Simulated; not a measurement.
Ta₄NiO₁₁: a first pass over candidate cells

All numbers below come from DFT PBE, scalar-relativistic, plane waves, PAW. The screen uses 420 eV, coarse Γ-centred meshes (up to 0.6 Å⁻¹ on the start cell), Gaussian smearing of 0.15 eV, tolerances of 0.08 eV/Å and 0.8 GPa and 16 steps at most, with the symmetry of each start kept. Magnetic atoms start with parallel moments. Energies are free energies per atom, good to about 0.1 eV/atom between metallic cells, end volumes are rough, and groups of ends are read at 0.1 Å.

The candidates are structure types from databases with the species swapped, cells proposed by chemical analogy and random cells on Wyckoff sites, with guessed sizes. Not shown: 17 further candidates, unfinished, in doubt or set aside.

| # | made from | sites | V start (Å³/atom) |
| --- | --- | --- | --- |
| 1 | random sites (Cmmm) | Ta 4f, 2d, 2a; Ni 2c; O 16r, 4e, 2b | 11.1 |
| 2 | proposed by analogy (Pmmm) | Ta 2s, 2q; Ni 1a; O 1b, 1e, 2q, 2t, 2s, 1c, 2r | 11.5 |
| 3 | proposed by analogy (P-6) | Ta 3j, 1f; Ni 1b; O 6l, 1c, 1a, 3j | 12.5 |
| 4 | random sites (P321) | Ta 1a, 3e; Ni 1b; O 3e, 2c, 6g | 13.4 |
| 5 | random sites (P-3m1) | Ta 3f, 1b; Ni 1a; O 3e, 6i, 2c | 12.0 |
| 6 | random sites (Cmmm) | Ta 4i, 4h; Ni 2b; O 16r, 2c, 4e | 10.6 |
| 7 | random sites (P-31m) | Ta 2d, 2c; Ni 1b; O 4h, 6k, 1a | 12.9 |
| 8 | proposed by analogy (Cmmm) | Ta 4i, 4i; Ni 2b; O 4i, 4i, 4i, 2a, 4j, 4j | 12.5 |
| 9 | Ti4Al11Ni cell (P4mm) | Ta 1b, 1a, 1a, 1b; Ni 1b; O 2c, 2c, 2c, 2c, 1a, 1a, 1b | 11.5 |
| 10 | random sites (F-43m) | Ta 16e; Ni 4c; O 24g, 16e, 4a | 13.0 |
| 11 | random sites (P4/mmm) | Ta 4k; Ni 1d; O 8s, 2e, 1b | 11.6 |

**Question.** Rank the ends, and say which starts fall together.

**Answer.** The lowest end has space group Cmmm (No. 65) and 14.0 Å³/atom; only candidate 8 reaches it. The lowest start before relaxing, candidate 8, is that one.

| # | E start (eV/atom) | E end (eV/atom) | end group | V end (Å³/atom) | finished | same end as |
| --- | --- | --- | --- | --- | --- | --- |
| 8 | 0.32 | 0.00 | Cmmm | 14.0 | yes | - |
| 2 | 0.48 | 0.16 | Pmmm | 12.6 | yes | - |
| 3 | 0.63 | 0.31 | P-6 | 12.8 | yes | - |
| 10 | 11.65 | 0.71 | F-43m | 15.7 | yes | - |
| 9 | 2.09 | 0.89 | P4mm | 13.8 | stopped early | - |
| 4 | 4.49 | 1.04 | P-62m | 23.0 | stopped early | - |
| 11 | 2.74 | 1.61 | P4/mmm | 17.9 | stopped early | - |
| 7 | 4.05 | 1.70 | P-31m | 13.9 | yes | - |
| 5 | 4.62 | 1.75 | P-3m1 | 15.2 | stopped early | - |
| 6 | 6.77 | 1.88 | Cmmm | 12.9 | stopped early | - |
| 1 | 4.91 | 1.96 | Cmmm | 11.9 | stopped early | - |

Energies count from the lowest end; groups are read at 0.1 Å. Cells stopped early, at the step cap or the time limit, are upper bounds. Ends are matched loosely, so a merged end can be a slightly distorted copy, and ends listed apart can be strained forms of one structure.

Spin–orbit coupling, which can matter for Ta, is left out. No Hubbard U is applied to the 3d shell of Ni. Other magnetic orders may lie lower. The runs shown took about 80 CPU minutes on Intel(R) Xeon(R) Platinum 8375C CPU @ 2.90GHz (Ice Lake), a shared host. Some structure types and database cells were kept out of the candidates from the start, so a known form may be missing.
